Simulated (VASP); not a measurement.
# HgSe (P3_121) in VASP: a series of runs

Runs on HgSe. Level: PBE+D3(BJ). Tasks: relaxation of cell and atoms.

Everything below comes from runs of VASP 6.6.1. Logs are shortened: lines on timing, memory, paths and dates and some standing lists are left out, and cuts for length are marked.

## (1) The crystal as given

It takes space group P3_121 (No. 152, trigonal). Conventional cell: a = 4.273 Å, b = 4.273 Å, c = 9.799 Å, α = 90.00°, β = 90.00°, γ = 120.00°. Hg (site symmetry 2) has 2 Se at 2.60 Å as nearest neighbours. Se (site symmetry 2) is surrounded by 2 Hg at 2.60 Å.

The cell was built by a generator and needn't be a form met in nature.

## (2) Relaxation of cell and atoms, PBE+D3(BJ)

The input, INCAR:

```
  PREC = Accurate
  ENCUT = 600
  EDIFF = 1E-6
  ISMEAR = 0
  SIGMA = 0.03
  LREAL = F
  LASPH = T
  NELM = 80
  ALGO = Normal
  ISIF = 3
  LWAVE = F
  LCHARG = F
  GGA = PE
  IVDW = 12
  IBRION = 2
  NSW = 90
  EDIFFG = -0.01
  KPAR = 2
```

The input, KPOINTS:

```
regular mesh
0
Gamma
  9 9 3
```

The input, POSCAR:

```
HgSe
1.0
    4.2728256000      0.0000000000      0.0000000000
   -2.1364128000      3.7003755200      0.0000000000
    0.0000000000      0.0000000000      9.7987394900
Hg Se
3 3
Direct
    0.3333000000      0.0000000000      0.3333333300
    0.0000000000      0.3333000000      0.6666666700
    0.6667000000      0.6667000000      0.0000000000
    0.2100000000      0.0000000000      0.8333333300
    0.0000000000      0.2100000000      0.1666666700
    0.7900000000      0.7900000000      0.5000000000
```

Potentials or basis: VASP PAW PBE potentials, release 64 (Hg, Se).

Run with:

```
$ cat potpaw_PBE.64/Hg/POTCAR potpaw_PBE.64/Se/POTCAR > POTCAR
$ mpirun -np 2 vasp_std > vasp.out
```

OUTCAR:

```text
PREC = Accurate
   ENCUT = 600
   EDIFF = 1E-6
   ISMEAR = 0
   LREAL = F
   LASPH = T
   NELM = 80
   ISIF = 3
   GGA = PE
   IVDW = 12
   IBRION = 2
   NSW = 90
   EDIFFG = -0.01
 IVDW          = 12

 ion  position               nearest neighbor table
   1  0.333  0.000  0.333-   5 2.60   6 2.60   5 3.01   6 3.01
   2  0.000  0.333  0.667-   4 2.60   6 2.60   4 3.01   6 3.01
   3  0.667  0.667  0.000-   4 2.60   5 2.60   5 3.01   4 3.01
   4  0.210  0.000  0.833-   2 2.60   3 2.60   2 3.01   3 3.01
   5  0.000  0.210  0.167-   1 2.60   3 2.60   1 3.01   3 3.01
   6  0.790  0.790  0.500-   1 2.60   2 2.60   1 3.01   2 3.01

  LATTYP: Found a hexagonal cell.
 ALAT       =     4.2728256000
 C/A-ratio  =     2.2932692338

  Lattice vectors:

 A1 = (   4.2728256000,   0.0000000000,   0.0000000000)
 A2 = (  -2.1364128000,   3.7003755200,   0.0000000000)
 A3 = (   0.0000000000,   0.0000000000,   9.7987394900)

Analysis of symmetry for initial positions (statically):
=====================================================================
 Subroutine PRICEL returns:
 Original cell was already a primitive cell.

 Routine SETGRP: Setting up the symmetry group for a
 hexagonal supercell.

 Subroutine GETGRP returns: Found  6 space group operations
 (whereof  2 operations were pure point group operations)
 out of a pool of 24 trial point group operations.

The static configuration has the point symmetry C_2 .
 The point group associated with its full space group is D_3 .

Analysis of symmetry for dynamics (positions and initial velocities):
=====================================================================
 Subroutine PRICEL returns:
 Original cell was already a primitive cell.

 Routine SETGRP: Setting up the symmetry group for a
 hexagonal supercell.

 Subroutine GETGRP returns: Found  6 space group operations
 (whereof  2 operations were pure point group operations)
 out of a pool of 24 trial point group operations.

The dynamic configuration has the point symmetry C_2 .
 The point group associated with its full space group is D_3 .

 Subroutine INISYM returns: Found  6 space group operations
 (whereof  2 operations are pure point group operations),
 and found     1 'primitive' translations

----------------------------------------------------------------------------------------

                                     Primitive cell

  volume of cell :     154.9285

  direct lattice vectors                    reciprocal lattice vectors
     4.272825600  0.000000000  0.000000000     0.234037167  0.135121421  0.000000000
    -2.136412800  3.700375520  0.000000000     0.000000000  0.270242843  0.000000000
     0.000000000  0.000000000  9.798739490     0.000000000  0.000000000  0.102053943

  length of vectors
     4.272825600  4.272825604  9.798739490     0.270242843  0.270242843  0.102053943

  position of ions in fractional coordinates (direct lattice)
     0.333300000  0.000000000  0.333333330
     1.000000000  0.333300000  0.666666670
     0.666700000  0.666700000  0.000000000
     0.210000000  0.000000000  0.833333330
     1.000000000  0.210000000  0.166666670
     0.790000000  0.790000000  0.500000000

  ion indices of the primitive-cell ions
   primitive index   ion index
                 1           1
                 2           2
                 3           3
                 4           4
                 5           5
                 6           6

----------------------------------------------------------------------------------------

 KPOINTS: regular mesh

Automatic generation of k-mesh.
 Grid dimensions read from file:
 generate k-points for:    9    9    3

 Generating k-lattice:

  Cartesian coordinates                     Fractional coordinates (reciprocal lattice)
     0.026004130  0.015013491  0.000000000     0.111111111  0.000000000  0.000000000
     0.000000000  0.030026983  0.000000000     0.000000000  0.111111111  0.000000000
     0.000000000  0.000000000  0.034017981     0.000000000  0.000000000  0.333333333

  Length of vectors
     0.030026983  0.030026983  0.034017981

  Shift w.r.t. Gamma in fractional coordinates (k-lattice)
     0.000000000  0.000000000  0.000000000

 Subroutine IBZKPT returns following result:
 ===========================================

 Found     31 irreducible k-points:

 Following reciprocal coordinates:
            Coordinates               Weight
  0.000000  0.000000  0.000000      1.000000
  0.111111 -0.000000  0.000000      6.000000
  0.222222  0.000000  0.000000      6.000000
  0.333333  0.000000  0.000000      6.000000
  0.444444  0.000000  0.000000      6.000000
  0.111111  0.111111  0.000000      6.000000
[... 16 lines left out ...]
  0.222222  0.111111  0.333333     12.000000
 -0.111111  0.333333  0.333333     12.000000
 [... further k-points ...]
   k-points           NKPTS =     31   k-points in BZ     NKDIM =     31   number of bands    NBANDS=     32
   number of dos      NEDOS =    301   number of ions     NIONS =      6
   total plane-waves  NPLWV = 103680
   dimension x,y,z NGX =    36 NGY =   36 NGZ =   80
   dimension x,y,z NGXF=    72 NGYF=   72 NGZF=  160
   ions per type =               3   3
   NGX,Y,Z   is equivalent  to a cutoff of  14.01, 14.01, 13.57 a.u.
   NGXF,Y,Z  is equivalent  to a cutoff of  28.01, 28.01, 27.15 a.u.
 SYSTEM =  unknown system
   PREC   = accura    normal or accurate (medium, high low for compatibility)
   ISTART =      0    job   : 0-new  1-cont  2-samecut
   ICHARG =      2    charge: 1-file 2-atom 10-const
   ISPIN  =      1    spin polarized calculation?
   LNONCOLLINEAR =      F non collinear calculations
   LSORBIT =      F    spin-orbit coupling
   LASPH  =      T    aspherical Exc in radial PAW
   ENCUT  =  600.0 eV  44.10 Ry    6.64 a.u.   8.53  8.53 19.57*2*pi/ulx,y,z
   NELM   =     80;   NELMIN=  2; NELMDL= -5     # of ELM steps
   EDIFF  = 0.1E-05   stopping-criterion for ELM
   LREAL  =      F    real-space projection
   EDIFFG = -.1E-01   stopping-criterion for IOM
   NSW    =     90    number of steps for IOM
   IBRION =      2    ionic relax: 0-MD 1-quasi-New 2-CG
   NFREE  =      1    steps in history (QN), initial steepest desc. (CG)
   ISIF   =      3    stress and relaxation
   ISYM   =      2    0-nonsym 1-usesym 2-fastsym
   POTIM  = 0.5000    time-step for ionic-motion
   TEBEG  =    0.0;   TEEND  =   0.0 temperature during run
   PSTRESS=    0.0 pullay stress
   NELECT =      54.0000    total number of electrons
   NUPDOWN=      -1.0000    fix difference up-down
   EMIN   =  10.00;   EMAX   =-10.00  energy-range for DOS
   EFERMI =   0.00;   METHOD = LEGACY
   ISMEAR =     0;   SIGMA  =   0.03  broadening in eV -4-tet -1-fermi 0-gaus
   EFERMI_NEDOS =   21; number of points for ismear=-14 and -15
   IALGO  =     38    algorithm
   IMIX   =      4    mixing-type and parameters
     AMIX     =   0.40;   BMIX     =  1.00
     AMIX_MAG =   1.60;   BMIX_MAG =  1.00
  volume/ion in A,a.u.               =      25.82       174.25
  Fermi-wavevector in a.u.,A,eV,Ry     =   1.152115  2.177181 18.059940  1.327368
  Thomas-Fermi vector in A             =   2.288768
   LORBIT       =      0    0 simple, 1 ext, 2 COOP (PROOUT), +10 PAW based schemes
   GGA     = PE    functional components
   LHFCALC =     F    Hartree Fock is set to
   AEXX    =    0.0000 exact exchange contribution
   IVDW    =    12    specifies the selected vdW correction
   LEPSILON=     F    determine dielectric tensor
   LRPA    =     F    only Hartree local field effects (RPA)
 conjugate gradient relaxation of ions
 non-spin polarized calculation
 Gauss-broadening in eV      SIGMA  =   0.03
  energy-cutoff  :      600.00
  volume of cell :      154.93
 maximum number of plane-waves:      5229
 NGX is ok and might be reduce to    36
   NGX = 17   NGY = 17   NGZ = 39

--------------------------------------- Ionic step        1  -------------------------------------------

 number of electron      53.9999996 magnetization

 Free energy of the ion-electron system (eV)
  ---------------------------------------------------
  ext. energy  EPLUGINS =         0.00000000
  ---------------------------------------------------
  free energy    TOTEN  =       -10.77835226 eV

  energy without entropy =      -10.77806227  energy(sigma->0) =      -10.77820727

------------------------ aborting loop because EDIFF is reached ----------------------------------------

 Edisp (eV)   -2.23202

 E8    (eV) :    -0.9741
[... 117 lines left out ...]
  FREE ENERGIE OF THE ION-ELECTRON SYSTEM (eV)
  ---------------------------------------------------
  free  energy   TOTEN  =       -13.5264350773 eV

  energy  without entropy=      -13.5256092406  energy(sigma->0) =      -13.52602216

 E-fermi :   2.1978     XC(G=0):  -9.7454

 val. band max:        2.1794846585   @ k =   0.2222   0.0000   0.0000
 cond. band min:       2.2319062069   @ k =   0.3333   0.1111   0.0000
 fundamental gap:      0.0524215484
 Fermi energy:         2.1978246058

 k-point     1 :       0.0000    0.0000    0.0000
  band No.  band energies     occupation
      1     -10.9669      2.00000
      2     -10.3617      2.00000
      3     -10.3617      2.00000
      4      -4.6015      2.00000
      5      -4.5161      2.00000
      6      -4.5161      2.00000
[... 829 lines left out ...]
     31       6.5271      0.00000
     32       7.1003      0.00000

 [... further k-points ...]

[... ionic steps 4 to 18 ...]

--------------------------------------- Ionic step       19  -------------------------------------------

 number of electron      53.9999999 magnetization

------------------------ aborting loop because EDIFF is reached ----------------------------------------
[... 83 lines left out ...]
--------------------------------------- Ionic step       21  -------------------------------------------

 number of electron      54.0000000 magnetization

 Free energy of the ion-electron system (eV)
  ---------------------------------------------------
  ext. energy  EPLUGINS =         0.00000000
  ---------------------------------------------------
  free energy    TOTEN  =       -11.29175198 eV

  energy without entropy =      -11.29067593  energy(sigma->0) =      -11.29121395

 E-fermi :   3.0227     XC(G=0): -10.2299

 val. band max:        2.9963325100   @ k =   0.0000   0.3333   0.3333
 cond. band min:       3.0239822624   @ k =   0.0000   0.2222   0.3333
 fundamental gap:      0.0276497524
 Fermi energy:         3.0227020736

 k-point     1 :       0.0000    0.0000    0.0000
  band No.  band energies     occupation
      1     -10.6021      2.00000
      2      -9.8664      2.00000
      3      -9.8664      2.00000
      4      -3.9878      2.00000
      5      -3.9502      2.00000
      6      -3.9502      2.00000
[... 829 lines left out ...]
     31       7.5622      0.00000
     32       8.2253      0.00000

 [... further k-points ...]

------------------------ aborting loop because EDIFF is reached ----------------------------------------

 Edisp (eV)   -2.46385

 E8    (eV) :    -1.0752
[... 29 lines left out ...]
  FREE ENERGIE OF THE ION-ELECTRON SYSTEM (eV)
  ---------------------------------------------------
  free  energy   TOTEN  =       -13.7556062304 eV

  energy  without entropy=      -13.7545301766  energy(sigma->0) =      -13.75506820

 reached required accuracy - stopping structural energy minimisation
```

It took 34 min on 2 MPI ranks of Intel Xeon Platinum 8175M at 2.50GHz (Skylake/Cascade Lake), shared host; peak memory 0.43 GiB.

Results:

```
Free energy                            : -13.7556 eV
Relaxed volume                         : 23.51 Å³/atom
Relaxed cell                           : a = 4.051 Å, b = 4.051 Å, c = 9.923 Å, α = 90.00°, β = 90.00°, γ = 120.00°
Space group after relaxing (to 0.05 Å) : P3_121 (No. 152)
Energy gained by relaxing              : 124.2 meV/atom
Ionic steps                            : 21
Pressure after relaxing                : 0.0 GPa
Largest force after relaxing           : 0.007 eV/Å
Band gap on the k mesh                 : none (metal or under the smearing width)
Dispersion energy per atom             : -0.411 eV
```

Forces on the atoms (eV/Å):
```
Hg  -0.001  0.000  0.000
Hg   0.001 -0.001  0.000
Hg   0.001  0.001  0.000
Se   0.007  0.000  0.000
Se  -0.003  0.006  0.000
Se  -0.003 -0.006  0.000
```

The path:
```tsv
step	energy change (eV)	largest force (eV/Å)	pressure (GPa)	volume (Å³)
1	0.0000	1.2037	0.06	154.93
2	-0.3653	0.6085	-2.03	155.07
3	-0.5161	0.1974	-3.32	155.09
4	-0.5326	0.0900	-3.64	155.06
5	-0.6498	0.1817	2.05	139.06
6	-0.6806	0.1488	-0.03	143.66
7	-0.6805	0.1495	0.06	143.44
8	-0.6885	0.1411	0.10	143.23
9	-0.7048	0.1145	0.22	142.57
10	-0.7026	0.1651	0.50	141.13
11	-0.7097	0.1396	0.35	141.91
12	-0.7168	0.1213	-0.15	142.79
13	-0.7195	0.0956	-0.89	144.14
14	-0.7232	0.0822	-0.86	143.94
15	-0.7324	0.0427	-0.75	143.36
16	-0.7421	0.0335	-0.47	142.19
17	-0.7428	0.0581	-0.36	141.81
18	-0.7443	0.0452	-0.03	141.11
19	-0.7444	0.0404	0.10	140.86
20	-0.7448	0.0271	0.05	140.91
21	-0.7452	0.0069	-0.02	141.03
```

Final structure:
```
CELL_PARAMETERS angstrom
4.05107 0.00000 0.00000
-2.02553 3.50833 0.00000
0.00000 0.00000 9.92300
ATOMIC_POSITIONS crystal
Hg 0.34720 0.00000 0.33333
Hg 0.00000 0.34720 0.66667
Hg 0.65280 0.65280 0.00000
Se 0.29426 0.00000 0.83333
Se 0.00000 0.29426 0.16667
Se 0.70574 0.70574 0.50000
```

Caveat: pairwise dispersion overbinds metals, which lowers pressure and volume. The run has no spin-orbit coupling, so splittings on Hg are missing.

## (3) Relaxation of cell and atoms, PBE+D3(BJ)

This run uses another cell than the first one, of 23.51 Å³/atom, 0.910 times its volume.

INCAR, as its differences from that of step 2:

```diff
@@ -2,3 +2,3 @@
   ENCUT = 600
-  EDIFF = 1E-6
+  EDIFF = 1E-7
   ISMEAR = 0
@@ -16,3 +16,3 @@
   NSW = 90
-  EDIFFG = -0.01
+  EDIFFG = -0.005
   KPAR = 2
```

KPOINTS is that of step 2.

The input, POSCAR:

```
HgSe                                    
1.0
    4.0510665769      0.0000000000     -0.0000000000
   -2.0255332885      3.5083265718      0.0000000000
   -0.0000000000     -0.0000000000      9.9230019523
  Hg              Se            
     3     3
Direct
     0.3471953988072979    0.0000000000000000    0.3333333300000021
     0.0000000000008163    0.3471953988089308    0.6666666699999979
     0.6528046011918855    0.6528046011910686    0.0000000000000000
     0.2942600044980229    0.0000000000000000    0.8333333300000021
     0.0000000000003848    0.2942600044987926    0.1666666699999979
     0.7057399955015922    0.7057399955012074    0.5000000000000000
```

Potentials or basis: VASP PAW PBE potentials, release 64 (Hg, Se).

Run with:

```
$ cat potpaw_PBE.64/Hg/POTCAR potpaw_PBE.64/Se/POTCAR > POTCAR
$ mpirun -np 2 vasp_std > vasp.out
```

Wall time 4.3 min (2 MPI ranks of Intel Xeon Platinum 8175M at 2.50GHz (Skylake/Cascade Lake), shared host); peak memory 0.38 GiB.

It converged, with:

- Free energy: -13.7549 eV
- Relaxed volume: 23.49 Å³/atom
- Relaxed cell: a = 4.048 Å, b = 4.048 Å, c = 9.931 Å, α = 90.00°, β = 90.00°, γ = 120.00°
- Space group after relaxing (to 0.05 Å): P3_121 (No. 152)
- Energy gained by relaxing: 0.0 meV/atom
- Ionic steps: 5
- Pressure after relaxing: 0.0 GPa
- Largest force after relaxing: 0.004 eV/Å
- Band gap on the k mesh: none (metal or under the smearing width)
- Dispersion energy per atom: -0.411 eV

Forces on the atoms (eV/Å):
```
Hg  -0.004  0.000  0.000
Hg   0.002 -0.003  0.000
Hg   0.002  0.003  0.000
Se   0.004  0.000  0.000
Se  -0.002  0.003  0.000
Se  -0.002 -0.003  0.000
```

Final structure:
```
Hg Se
1.0
     4.04837    0.00000    0.00000
    -2.02418    3.50599    0.00000
     0.00000    0.00000    9.93084
Hg Se
3 3
Direct
  0.34708 0.00000 0.33333
  0.00000 0.34708 0.66667
  0.65292 0.65292 0.00000
  0.29490 0.00000 0.83333
  0.00000 0.29490 0.16667
  0.70510 0.70510 0.50000
```

Levels at points of the mesh, in eV from the Fermi level:
```
           k point  band 24  band 25  band 26  band 27  band 28  band 29  band 30  band 31
(0.00, 0.00, 0.00)    -1.13    -0.38    -0.18    -0.18     0.00     2.57     2.57     4.89
```

Caveat: pairwise dispersion overbinds metals, which lowers pressure and volume.
